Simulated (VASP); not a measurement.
## SiGe (ordered alloy on diamond lattice): gaps by functional in VASP

```xyz
4
Lattice="1.9627 1.1332 6.4106 -1.9627 1.1332 6.4106 0.0000 -2.2664 6.4106" Properties=species:S:1:pos:R:3 pbc="T T T"
Si    0.0000    0.0000    3.5794
Ge    0.0000    0.0000   13.2503
Si    0.0000    0.0000   15.6524
Ge    0.0000    0.0000    5.9815
```

All runs share this cell. Band v is the last that the valence electrons fill when counted band by band, and c is the next. A negative gap between them is a band overlap, as in a metal.

| level | gap (eV) | least direct gap (eV) | pressure (GPa) |
| --- | --- | --- | --- |
| PBE | 0.46 | 0.51 | 2.2 |
| LDA | 0.38 | 0.39 | -2.0 |
| PBEsol | 0.37 | 0.45 | -0.3 |

Run times: 3 timed runs behind this (inputs of 4 atoms) needed 3.5 to 3.7 min of wall time each, on one MPI rank of Intel Xeon 6975P-C. The hosts were shared with other jobs, which can slow a run.
